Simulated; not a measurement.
**Trial structures of HoAlTe₃: starts and ends**

The calculation used DFT PBE, scalar-relativistic, plane waves, PAW, and for the lanthanide a 4f-in-core norm-conserving potential. All cells share a 690 eV cutoff and Γ-centred k meshes spaced at most about 0.3 Å⁻¹ (about 0.25 or finer for metals, 2π included). No spin polarisation in the final relaxations.

Each guess was relaxed in cell and atoms at zero pressure, within the symmetry of its start. These are static total energies at zero pressure. Coordination counts Te atoms around Al and Ho (those within 1.25 times the shortest such distance or 1.15 times the sum of covalent radii, 1.27 where that leaves under three; a plus sign parts nearer from farther groups; the shortest distance is added where it exceeds 1.18 times the sum of covalent radii).

```csv
guess,made from,start group,V start (Å³/atom),end group,V end (Å³/atom),coordination at the end,gap on mesh (eV),E over the lowest end (meV/atom)
1,NaNbO3 type,Pm-3m,26.9,?,?,?,?,?
2,random cell,P6/mmm,28.5,P6/mmm,37.7,"Ho 12 from 4.2 Å, Al 6 from 3.2 Å",0,792
3,random cell,R-3m,34.4,R-3m,38.0,"Ho 6, Al 6 from 3.6 Å",0,228
4,CsTlF3 type,Amm2,26.6,Amm2,39.0,"Ho 6, Al 1+4",0,0
```

Guess 1 as it starts:

```yaml
crystal:
  lattice:
    - [5.12297, 0.00000, 0.00000]
    - [0.00000, 5.12297, 0.00000]
    - [0.00000, 0.00000, 5.12297]
  atoms:
    - { symbol: Ho, position: [0.00000, 0.00000, 0.00000] }
    - { symbol: Al, position: [0.50000, 0.50000, 0.50000] }
    - { symbol: Te, position: [0.50000, 0.50000, 0.00000] }
    - { symbol: Te, position: [0.00000, 0.50000, 0.50000] }
    - { symbol: Te, position: [0.50000, 0.00000, 0.50000] }
```

Question: Fill in the missing row: what does this guess relax into, and where does it rank?

Answer: It ends in the cubic perovskite type, space group Pm-3m (No. 221), with a = 5.315 Å, 30.0 Å³/atom and no gap. It lies 197 meV/atom over the lowest end, above guess 4 and below guess 3. Counting Te atoms around Al and Ho, this end has Ho 12, Al 6 and the lowest (guess 4) has Ho 6, Al 1+4.

```cif
data_structure
_symmetry_space_group_name_H-M 'Pm-3m'
_symmetry_Int_Tables_number 221
_cell_length_a 5.3151
_cell_length_b 5.3151
_cell_length_c 5.3151
_cell_angle_alpha 90.000
_cell_angle_beta 90.000
_cell_angle_gamma 90.000
_cell_volume 150.16
loop_
_atom_site_label
_atom_site_type_symbol
_atom_site_symmetry_multiplicity
_atom_site_Wyckoff_symbol
_atom_site_fract_x
_atom_site_fract_y
_atom_site_fract_z
_atom_site_occupancy
Ho1 Ho 1 a 0.00000 0.00000 0.00000 1
Al1 Al 1 b 0.50000 0.50000 0.50000 1
Te1 Te 3 c 0.50000 0.50000 0.00000 1
```

Energies over the elements count from the elements' standard structures at the same level, with no fitted energy shifts.

Question: Is the lowest end bound against the elements?

Answer: Yes: its formation energy is −0.44 eV/atom. A negative formation energy is needed for stability but isn't enough: competing phases decide.

Spin–orbit coupling, which can matter for Te, is left out. The reference form of Te is held partly by dispersion forces, which this level lacks. Cells relaxed within their symmetry can be saddle points. A lower structure may well exist outside this small set. Some structure types and database cells were kept out of the candidates from the start, so a known form may be missing.

The lanthanide is trivalent by construction, without f bands, f moments or other valences. The reference runs of the other elements, and any phases without the lanthanide, used 420 eV, which shifts energies against them by under 10 meV/atom. The lanthanide's reference is the lowest of its hcp, dhcp and fcc cells.

Timing: 4 of the runs behind this (PBE cell relaxation; inputs of 5 atoms) took 92 s to 18 min of wall time each, on one thread of Arm Neoverse V1. Launch command: `dft run input.yaml --threads 1 --pin off --max-ram 2560MiB --backend cpu --events-out ev --progress --plain --runs-dir out`. The hosts were shared with other jobs. The program was a development build.
